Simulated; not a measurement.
## A defect in a wire: Ta wire along [110], 4 atoms a period, NO placed on top of one Ta

Wanted: the relaxed defect and the transmission past it, beside the channels of the perfect wire.

Method: DFT PBE, plane waves, PAW; relaxation of a wire's period, in the first sound run; inputs show where later runs differ.

### 1. Starting point

The cell holds 4 atoms: 4 Ta. Cell: a = 8.460 Å, b = 9.148 Å, c = 4.695 Å, α = 90.0°, β = 90.0°, γ = 90.0°. Vacuum lies along a and b. The structure's axis is c.

### 2. The relaxed wire

Band widths follow the bond lengths, so the wire is relaxed first. The atoms and the third cell vector are free; the box across stays fixed as vacuum. A Fermi-Dirac smearing is set since the result may be a metal. The pressure printed is a third of the stress's trace over the whole box, vacuum included; only the stress along the axis is relaxed.

Input file input.yaml:

```yaml
crystal:
  lattice:
    - [8.46, 0.0, 0.0]
    - [0.0, 9.148, 0.0]
    - [0.0, 0.0, 4.6951890271]
  atoms:
    - { symbol: Ta, position: [0.401891253, 0.371665938, 0.0] }
    - { symbol: Ta, position: [0.401891253, 0.628289737, 0.5] }
    - { symbol: Ta, position: [0.598108747, 0.371665938, 0.5] }
    - { symbol: Ta, position: [0.598108747, 0.628289737, 0.0] }
kpoints:
  mp_grid: { grid: [1, 1, 18] }
scf:
  occupations: { method: fermi_dirac, width: 0.05 }
hamiltonian:
  xc: pbe
relax:
  cell: { fix: [a, b, alpha, beta, gamma] }
  max_steps: 60
```

Launch:

```sh
> dft run input.yaml --threads 4 --pin off --max-ram 16384MiB --backend cpu --events-out ev --progress --plain --runs-dir out
```

Numbers of over 12 decimals in the logs are rounded to 6 here.

The log of the run:

```text
Engine: dft, aarch64-unknown-linux-gnu
Pseudopotentials: kind: paw
Pseudopotential: Ta, paw, valence charge 13, recommended cutoff 420 eV (normal), Ta.paw
Functional definition: PBE
  parameter kappa = 0.804
  parameter beta = 0.066725
  exchange = pbe_x(kappa = kappa, mu = beta*pi^2/3)
  correlation = pbe_c(beta = beta)
Crystal: 4 atoms, lattice volume = 363.370 Å³
Basis set: ecut = 420 eV, 7085 PW (Γ), exchange–correlation on 120×128×64 points (8 copies of the dense FFT grid, shifted against one another)
Bands: 32, of which v1, the nominal top of the filled ones, is band 26 counted from 1 (25 counted from 0)
Symmetry: 8 space group operations
Space group: Pccm (ITA 49), of the structure as read, at distance tolerance 7.1e-5 Å
k-points: 10 of 18
Non-local potential: Ta, projectors of the file, l = 0: 3, l = 1: 2, l = 2: 2, l = 3: 1
PAW form: soft (Blöchl's): semilocal exchange-correlation on the pseudo side does not see the compensation charge
PAW one-centre angular grid: Ta, 590 points (default); XC on 64 Gauss nodes
Initial density: superposition of atomic densities (neutral atoms: chi_scale 0, normalization atom), corrected by the library's trained network
Initial wavefunctions: pseudopotential atomic-orbital guess
Functional: x = pbe(κ = 0.804, μ = 0.219515), c = pbe(β = 0.066725)
SCF iter   1: F=—  HF=-39715.228304 eV  |F-HF|=—  |Δ(HF+E_count)|=         —  Δρ=5.86e-3  dr2=1.96e-1  ethr=1.77e-3  ⟨swp⟩=7.4  Hψ=1383  notcnv=0
preconditioner: auto → LDOS  [metal: Δε(μ)=0.110 eV  Ē_g=2.235 eV  σ=0.050 eV  W_gap=0.50  n_scr=42 (ndim 8)  ℏωp=8.7 eV  f_vac=0.492  D(μ)=4.70/eV (n_scr^D=18)  β→1.0]
SCF iter   2: F=—  HF=-39715.208051 eV  |F-HF|=—  |Δ(HF+E_count)|=   2.03e-2  Δρ=1.84e-3  dr2=1.32e-2  ethr=3.76e-4  ⟨swp⟩=3.9  Hψ=596  notcnv=0
SCF iter   3: F=—  HF=-39715.210360 eV  |F-HF|=—  |Δ(HF+E_count)|=   2.31e-3  Δρ=8.27e-4  dr2=8.91e-3  ethr=2.53e-5  ⟨swp⟩=2.3  Hψ=595  notcnv=0
SCF iter   4: F=—  HF=-39715.209188 eV  |F-HF|=—  |Δ(HF+E_count)|=   1.17e-3  Δρ=2.12e-4  dr2=3.97e-4  ethr=1.71e-5  ⟨swp⟩=2.1  Hψ=457  notcnv=0
SCF iter   5: F=—  HF=-39715.209226 eV  |F-HF|=—  |Δ(HF+E_count)|=   3.84e-5  Δρ=5.56e-5  dr2=1.81e-5  ethr=7.63e-7  ⟨swp⟩=2.5  Hψ=580  notcnv=0
SCF iter   6: F=—  HF=-39715.209403 eV  |F-HF|=—  |Δ(HF+E_count)|=   1.77e-4  Δρ=1.33e-5  dr2=8.51e-7  ethr=3.49e-8  ⟨swp⟩=2.6  Hψ=515  notcnv=0
SCF iter   7: F=—  HF=-39715.209404 eV  |F-HF|=—  |Δ(HF+E_count)|=   1.24e-6  Δρ=4.26e-6  dr2=1.38e-7  ethr=1.92e-10  ⟨swp⟩=6.6  Hψ=1365  notcnv=0
SCF iter   8: F=-39715.209404 eV  HF=-39715.209404 eV  |F-HF|=9.58e-9  |Δ(HF+E_count)|=   2.97e-8  Δρ=1.59e-6  dr2=2.26e-8  ethr=1.92e-10  ⟨swp⟩=5.5  Hψ=1231  notcnv=0
SCF 1 converged in 8 iterations: F = -39715.209404 eV  dr2 = 2.26e-8
  greatest PAW one-centre occupation: 0.999 electrons in one spin orbital (limit 2), on the Ta atom at site 3 (counted from 0), in its partial waves of l = 0
relax step   1: F+E_penalty+E_count = -39715.20940403 eV  Δ(F+E_penalty+E_count) = +0.000e0 eV  max|allowed force component| = 3.138e0 eV/Å  Δτ_max = 0.0000 Å  P = -5.946 GPa  Ω = 363.370 Å³  fix = [a, b, alpha, beta, gamma]  reactions: a -2.484, b -6.219 GPa  (8 SCF iters, dr2 threshold 1.00e-7 eV, accepted)
Crystal: 4 atoms, lattice volume = 354.037 Å³
Basis set: ecut = 420 eV, 6925 PW (Γ), exchange–correlation on 120×128×64 points (8 copies of the dense FFT grid, shifted against one another)
Initial density: handed on by an earlier stage of this run
Initial wavefunctions: those handed on with the density
SCF iter   1: F=—  HF=-39717.934567 eV  |F-HF|=—  |Δ(HF+E_count)|=         —  Δρ=1.69e-2  dr2=2.37e0  ethr=3.10e-3  ⟨swp⟩=10.1  Hψ=1692  notcnv=0
preconditioner: auto → LDOS  [metal: Δε(μ)=0.077 eV  Ē_g=2.864 eV  σ=0.050 eV  W_gap=0.34  n_scr=42 (ndim 8)  ℏωp=8.8 eV  f_vac=0.552  D(μ)=4.74/eV (n_scr^D=18)  β→1.0]
SCF iter   2: F=—  HF=-39717.618915 eV  |F-HF|=—  |Δ(HF+E_count)|=   3.16e-1  Δρ=1.21e-2  dr2=1.36e0  ethr=3.10e-3  ⟨swp⟩=4.9  Hψ=896  notcnv=0
SCF iter   3: F=—  HF=-39717.443567 eV  |F-HF|=—  |Δ(HF+E_count)|=   1.75e-1  Δρ=2.39e-3  dr2=4.96e-2  ethr=2.61e-3  ⟨swp⟩=3.0  Hψ=559  notcnv=0
SCF iter   4: F=—  HF=-39717.440752 eV  |F-HF|=—  |Δ(HF+E_count)|=   2.82e-3  Δρ=7.83e-4  dr2=4.54e-3  ethr=9.54e-5  ⟨swp⟩=2.1  Hψ=569  notcnv=0
SCF iter   5: F=—  HF=-39717.441524 eV  |F-HF|=—  |Δ(HF+E_count)|=   7.72e-4  Δρ=2.80e-4  dr2=5.98e-4  ethr=8.73e-6  ⟨swp⟩=2.0  Hψ=464  notcnv=0
SCF iter   6: F=—  HF=-39717.441625 eV  |F-HF|=—  |Δ(HF+E_count)|=   1.02e-4  Δρ=8.26e-5  dr2=2.50e-5  ethr=1.15e-6  ⟨swp⟩=2.0  Hψ=431  notcnv=0
SCF iter   7: F=—  HF=-39717.441816 eV  |F-HF|=—  |Δ(HF+E_count)|=   1.91e-4  Δρ=2.13e-5  dr2=2.36e-6  ethr=4.80e-8  ⟨swp⟩=2.1  Hψ=427  notcnv=0
SCF iter   8: F=-39717.441818 eV  HF=-39717.441818 eV  |F-HF|=1.28e-7  |Δ(HF+E_count)|=   1.71e-6  Δρ=5.61e-6  dr2=1.20e-7  ethr=7.69e-10  ⟨swp⟩=6.3  Hψ=1276  notcnv=0
SCF 2 converged in 8 iterations: F = -39717.441818 eV  dr2 = 1.20e-7
  greatest PAW one-centre occupation: 1.000 electrons in one spin orbital (limit 2), on the Ta atom at site 3 (counted from 0), in its partial waves of l = 0
relax step   2: F+E_penalty+E_count = -39717.44181814 eV  Δ(F+E_penalty+E_count) = -2.232e0 eV  max|allowed force component| = 1.410e0 eV/Å  Δτ_max = 0.1950 Å  P = -1.239 GPa  Ω = 354.037 Å³  energy of the carried Pulay correction = +5.215e-4 eV  fix = [a, b, alpha, beta, gamma]  reactions: a +2.047, b -1.775 GPa  (8 SCF iters, dr2 threshold 4.00e-7 eV, accepted)
Crystal: 4 atoms, lattice volume = 343.350 Å³
Basis set: ecut = 420 eV, 6689 PW (Γ), exchange–correlation on 120×128×64 points (8 copies of the dense FFT grid, shifted against one another)
iter 1 solved again at ethr=2.46e-3 eV; its pass at ethr=3.10e-3 eV (dr2=1.28e0 eV) is discarded
SCF iter   1: F=—  HF=-39718.493558 eV  |F-HF|=—  |Δ(HF+E_count)|=         —  Δρ=1.51e-2  dr2=1.30e0  ethr=2.46e-3  ⟨swp⟩=1.0  Hψ=2204  notcnv=0
preconditioner: auto → LDOS  [metal: Δε(μ)=0.056 eV  Ē_g=2.943 eV  σ=0.050 eV  W_gap=0.27  n_scr=42 (ndim 8)  ℏωp=9.0 eV  f_vac=0.550  D(μ)=3.67/eV (n_scr^D=10)  β→1.0]
SCF iter   2: F=—  HF=-39718.504947 eV  |F-HF|=—  |Δ(HF+E_count)|=   1.14e-2  Δρ=1.00e-2  dr2=1.31e0  ethr=2.46e-3  ⟨swp⟩=3.8  Hψ=616  notcnv=0
SCF iter   3: F=—  HF=-39718.298193 eV  |F-HF|=—  |Δ(HF+E_count)|=   2.07e-1  Δρ=2.09e-3  dr2=1.88e-2  ethr=2.46e-3  ⟨swp⟩=2.9  Hψ=526  notcnv=0
SCF iter   4: F=—  HF=-39718.299825 eV  |F-HF|=—  |Δ(HF+E_count)|=   1.63e-3  Δρ=3.90e-4  dr2=1.03e-3  ethr=3.61e-5  ⟨swp⟩=2.0  Hψ=611  notcnv=0
[...]
relax step   8: F+E_penalty+E_count = -39720.95144943 eV  Δ(F+E_penalty+E_count) = -5.339e-1 eV  max|allowed force component| = 3.948e-1 eV/Å  Δτ_max = 0.0516 Å  P = -0.129 GPa  Ω = 253.896 Å³  energy of the carried Pulay correction = +7.114e-3 eV  fix = [a, b, alpha, beta, gamma]  reactions: a +0.653, b +1.276 GPa  (7 SCF iters, dr2 threshold 4.00e-7 eV, accepted)
relax step   9: F+E_penalty+E_count = -39721.00758568 eV  Δ(F+E_penalty+E_count) = -5.614e-2 eV  max|allowed force component| = 2.887e-1 eV/Å  Δτ_max = 0.0642 Å  P = +1.277 GPa  Ω = 236.180 Å³  energy of the carried Pulay correction = +8.509e-3 eV  fix = [a, b, alpha, beta, gamma]  reactions: a +1.320, b +0.600 GPa  (8 SCF iters, dr2 threshold 4.00e-7 eV, accepted)
relax step  10: F+E_penalty+E_count = -39720.99928870 eV  Δ(F+E_penalty+E_count) = +8.297e-3 eV  max|allowed force component| = 4.328e-1 eV/Å  Δτ_max = 0.0294 Å  P = -0.718 GPa  Ω = 238.103 Å³  energy of the carried Pulay correction = +8.354e-3 eV  fix = [a, b, alpha, beta, gamma]  (8 SCF iters, dr2 threshold 4.00e-7 eV, rejected (line search))
relax step  11: F+E_penalty+E_count = -39721.02431126 eV  Δ(F+E_penalty+E_count) = -1.673e-2 eV  max|allowed force component| = 7.900e-2 eV/Å  Δτ_max = 0.0064 Å  P = +0.652 GPa  Ω = 237.482 Å³  energy of the carried Pulay correction = +8.404e-3 eV  fix = [a, b, alpha, beta, gamma]  reactions: a +0.712, b +0.174 GPa  (10 SCF iters, accepted)
relax step  12: F+E_penalty+E_count = -39721.04570972 eV  Δ(F+E_penalty+E_count) = -2.140e-2 eV  max|allowed force component| = 1.435e-1 eV/Å  Δτ_max = 0.0114 Å  P = +0.171 GPa  Ω = 240.959 Å³  energy of the carried Pulay correction = +8.125e-3 eV  fix = [a, b, alpha, beta, gamma]  reactions: a +0.130, b -0.114 GPa  (7 SCF iters, dr2 threshold 4.00e-7 eV, accepted)
relax step  13: F+E_penalty+E_count = -39720.93853997 eV  Δ(F+E_penalty+E_count) = +1.072e-1 eV  max|allowed force component| = 4.818e-1 eV/Å  Δτ_max = 0.0598 Å  P = +0.049 GPa  Ω = 254.257 Å³  energy of the carried Pulay correction = +7.086e-3 eV  fix = [a, b, alpha, beta, gamma]  (8 SCF iters, dr2 threshold 4.00e-7 eV, rejected (line search))
relax step  14: F+E_penalty+E_count = -39721.05689854 eV  Δ(F+E_penalty+E_count) = -1.119e-2 eV  max|allowed force component| = 7.669e-2 eV/Å  Δτ_max = 0.0242 Å  P = +0.250 GPa  Ω = 245.613 Å³  energy of the carried Pulay correction = +7.756e-3 eV  fix = [a, b, alpha, beta, gamma]  reactions: a +0.602, b +0.479 GPa  (11 SCF iters, accepted)
relax step  15: F+E_penalty+E_count = -39721.05958250 eV  Δ(F+E_penalty+E_count) = -2.684e-3 eV  max|allowed force component| = 3.119e-2 eV/Å  Δτ_max = 0.0092 Å  P = +0.208 GPa  Ω = 243.822 Å³  energy of the carried Pulay correction = +7.897e-3 eV  fix = [a, b, alpha, beta, gamma]  reactions: a +0.345, b +0.192 GPa  (7 SCF iters, dr2 threshold 3.68e-7 eV, accepted)
relax step  16: F+E_penalty+E_count = -39721.05986361 eV  Δ(F+E_penalty+E_count) = -2.811e-4 eV  max|allowed force component| = 2.936e-3 eV/Å  Δτ_max = 0.0023 Å  P = +0.224 GPa  Ω = 244.249 Å³  energy of the carried Pulay correction = +7.864e-3 eV  fix = [a, b, alpha, beta, gamma]  reactions: a +0.412, b +0.268 GPa  (6 SCF iters, dr2 threshold 6.08e-8 eV, accepted)
Basis set: ecut = 420 eV, 4789 PW (Γ), exchange–correlation on 120×128×48 points (8 copies of the dense FFT grid, shifted against one another)
Initial wavefunctions: pseudopotential atomic-orbital guess (no wavefunctions were taken with the density)
iter 1 solved again at ethr=1.12e-7 eV; its pass at ethr=3.10e-3 eV (dr2=5.82e-5 eV) is discarded
SCF iter   1: F=—  HF=-39721.057797 eV  |F-HF|=—  |Δ(HF+E_count)|=         —  Δρ=6.82e-5  dr2=1.18e-6  ethr=1.12e-7  ⟨swp⟩=4.8  Hψ=2429  notcnv=0
preconditioner: auto → LDOS  [metal: Δε(μ)=0.086 eV  Ē_g=3.200 eV  σ=0.050 eV  W_gap=0.41  n_scr=32 (ndim 8)  ℏωp=10.6 eV  f_vac=0.488  D(μ)=4.41/eV (n_scr^D=20)  β→1.0]
SCF iter   2: F=—  HF=-39721.057845 eV  |F-HF|=—  |Δ(HF+E_count)|=   4.78e-5  Δρ=4.83e-6  dr2=7.70e-8  ethr=2.27e-9  ⟨swp⟩=2.4  Hψ=587  notcnv=0
SCF iter   3: F=—  HF=-39721.057845 eV  |F-HF|=—  |Δ(HF+E_count)|=   5.18e-9  Δρ=2.38e-6  dr2=5.73e-8  ethr=1.48e-10  ⟨swp⟩=2.9  Hψ=670  notcnv=0
SCF iter   4: F=—  HF=-39721.057845 eV  |F-HF|=—  |Δ(HF+E_count)|=   9.91e-9  Δρ=7.82e-7  dr2=4.34e-9  ethr=1.10e-10  ⟨swp⟩=2.0  Hψ=418  notcnv=0
SCF iter   5: F=—  HF=-39721.057845 eV  |F-HF|=—  |Δ(HF+E_count)|=  6.11e-10  Δρ=2.42e-7  dr2=5.94e-10  ethr=8.35e-12  ⟨swp⟩=2.9  Hψ=561  notcnv=0
SCF iter   6: F=-39721.057845 eV  HF=-39721.057845 eV  |F-HF|=7.28e-12  |Δ(HF+E_count)|=  7.28e-11  Δρ=6.85e-8  dr2=2.32e-11  ethr=1.00e-12  ⟨swp⟩=4.1  Hψ=1402  notcnv=0
SCF 17 converged in 6 iterations: F = -39721.057845 eV  dr2 = 2.32e-11
relax step  17: F+E_penalty+E_count = -39721.05784455 eV  Δ(F+E_penalty+E_count) = +2.019e-3 eV  max|allowed force component| = 2.498e-3 eV/Å  Δτ_max = 0.0000 Å  P = +0.218 GPa  Ω = 244.249 Å³  fix = [a, b, alpha, beta, gamma]  reactions: a +0.409, b +0.264 GPa  stress off target by 1.94e-2 GPa on what of the cell is left free  SCF on the basis re-selected at this cell (its energy is not comparable with the rows above)  (6 SCF iters)
basis re-selected at this cell: Δ(F+E_penalty+E_count) = +2.019e-3 eV, ΔP = -0.006 GPa vs the last step (what re-selecting the basis moved, of the pressure what is left beyond the Pulay correction that the steps carried, after the strain that the cell walked since its last selection, with what the two solves' SCF thresholds leave and, on support functions, any second-order correction that the steps lacked; it is no measure of the basis error at this ecutwfc). The dense FFT grid was sized anew with the basis: this SCF ran on 60×64×24 points, the steps before it on 60×64×32, so part of this shift can come from that change (see relax.cell in the input reference). [rest of the remark cut]
SCF converged after 6 iterations
Free energy (F): -39721.057845 eV
Harris-Foulkes:  -39721.057845 eV  (|F-HF|=7.28e-12)
Internal energy: -39721.021176 eV  (E = F + TS)
E sigma→0 (E₀):  -39721.039510 eV
Entropy (-TS):   -0.036668 eV (-9.167 meV/atom)
Fermi energy:    3.617967 eV
--- Per-component energies (eV) ---
  E_band       = -1217.305494
  E_kinetic    = 1458.424029
  E_local      = -11657.141797  (includes V_loc(G=0)·N_el)
  E_nonlocal   = 66.816544
  E_hartree    = 5086.425697
  E_xc         = -866.671195
  E_vxc        = -806.518039  (∫ρ·V_xc dr)
  E_paw        = -33587.222153  (= ΣΔE_a)
  E_vpaw       = -451.738393  (= ΣTr[D̂ρ^β])
  E_aug_tail   = 0.000593  (compensation charges beyond the density's cutoff)
  E_ewald      = -221.652894
  E_smearing   = -0.036668  (= −TS)
  E_closure    = -0.000000  (closes the sum)
  Σ components = -39721.057845   (vs F -39721.057845, Δ=0.00e0)
--- Forces (eV/Å), atoms counted from 1 ---
  atom   1  Ta     0.00159927     0.00249836    -0.00000000
  atom   2  Ta     0.00159927    -0.00249836    -0.00000000
  atom   3  Ta    -0.00159927     0.00249836     0.00000000
  atom   4  Ta    -0.00159927    -0.00249836     0.00000000
  max |Σ_I F_I| component: 4.34e-19 eV/Å
--- Stress (GPa, compression-positive) ---
        0.408770      -0.000000      -0.000000
       -0.000000       0.264222      -0.000000
       -0.000000      -0.000000      -0.019436
  P = ⅓ Tr σ = 0.2179 GPa (2.179 kbar)
--- Relaxed structure (16 steps of the walk, 14 accepted, 1 SCFs on fresh bases) ---
  F+E_penalty+E_count = -39721.05784455 eV   max|allowed force component| = 2.498e-3 eV/Å   (the final SCF, on the basis selected at the relaxed cell)
  cell:  # Å, volume = 244.2490 Å³
    - [8.46, 0, 0]
    - [0, 9.148, 0]
    - [0, 0, 3.155995]
  atoms:
    - { symbol: Ta, position: [0.374745, 0.384383, 0] }
    - { symbol: Ta, position: [0.374745, 0.615573, 0.5] }
    - { symbol: Ta, position: [0.625255, 0.384383, 0.5] }
    - { symbol: Ta, position: [0.625255, 0.615573, 0] }
```

Wall time 33 s (4 threads of Arm Neoverse V1, shared host); peak memory 0.67 GiB.

Relaxation path:

| step | energy less that of the first step (eV) | largest force component (eV/Å) | pressure (GPa) | volume (Å³) |
| --- | --- | --- | --- | --- |
| 1 | 0.0000 | 3.1380 | -5.95 | 363.37 |
| 2 | -2.2324 | 1.4103 | -1.24 | 354.04 |
| 3 | -3.0907 | 0.6302 | -0.50 | 343.35 |
| 4 | -3.4864 | 0.3980 | -1.34 | 325.68 |
| 5 | -3.8419 | 0.3758 | -0.26 | 307.51 |
| 6 | -4.4412 | 0.9974 | 0.05 | 289.34 |
| 7 | -5.2082 | 0.4615 | -0.65 | 271.61 |
| 8 | -5.7420 | 0.3948 | -0.13 | 253.90 |
| 9 | -5.7982 | 0.2887 | 1.28 | 236.18 |
| 10 | -5.7899 | 0.4328 | -0.72 | 238.10 |
| 11 | -5.8149 | 0.0790 | 0.65 | 237.48 |
| 12 | -5.8363 | 0.1435 | 0.17 | 240.96 |
| 13 | -5.7291 | 0.4818 | 0.05 | 254.26 |
| 14 | -5.8475 | 0.0767 | 0.25 | 245.61 |
| 15 | -5.8502 | 0.0312 | 0.21 | 243.82 |
| 16 | -5.8505 | 0.0029 | 0.22 | 244.25 |
| 17* | -5.8484 | 0.0025 | 0.22 | 244.25 |

Relaxation steps marked * repeat the geometry before them on a plane-wave basis chosen anew for their cell, so energy and pressure can jump there. Relaxation steps 10, 13 were tried and not accepted.

Forces are held to the 8 operations that the run works with; a distortion that breaks them can't arise in this run.

| cell as run | before | after | change |
| --- | --- | --- | --- |
| c (Å) | 4.695 | 3.156 | -32.8 % |

The atoms that moved most (Å, along periodic axes as changes of fractional coordinates times the final cell, across vacuum about the mean position):

| atom | dx | dy | dz | length |
| --- | --- | --- | --- | --- |
| Ta1 | -0.230 | 0.116 | 0.000 | 0.257 |
| Ta2 | -0.230 | -0.116 | 0.000 | 0.257 |
| Ta3 | 0.230 | 0.116 | 0.000 | 0.257 |
| Ta4 | 0.230 | -0.116 | 0.000 | 0.257 |

The relaxed structure:

```xyz
4
Lattice="8.4600 0.0000 0.0000 0.0000 9.1480 0.0000 0.0000 0.0000 3.1560" Properties=species:S:1:pos:R:3
Ta    3.1703    3.5163    0.0000
Ta    3.1703    5.6313    1.5780
Ta    5.2897    3.5163    1.5780
Ta    5.2897    5.6313    0.0000
```

Numbers from this step:

```
energy at zero smearing    : -39721.0395 eV
cell length along the wire : 3.156 Å
```

The cell's length comes to 3.156 Å with spin left out. That is -33 % against the start, more than a small adjustment. 4 contacts a cell pass between under 1.1 and over 1.27 times the sum of covalent radii, so the wire has rearranged from the shape that names it.

(Continued in part 2 of 5.)

[Logs are printed without paths, hosts, clocks, repeated set-up lines and the standing remarks that a program may print on its own settings, such as how far it seeks lower states.]

[Hosts, paths, dates, database ids (printed as entryN), source tags and the programs' standing remarks are cut or masked in the printed files.]
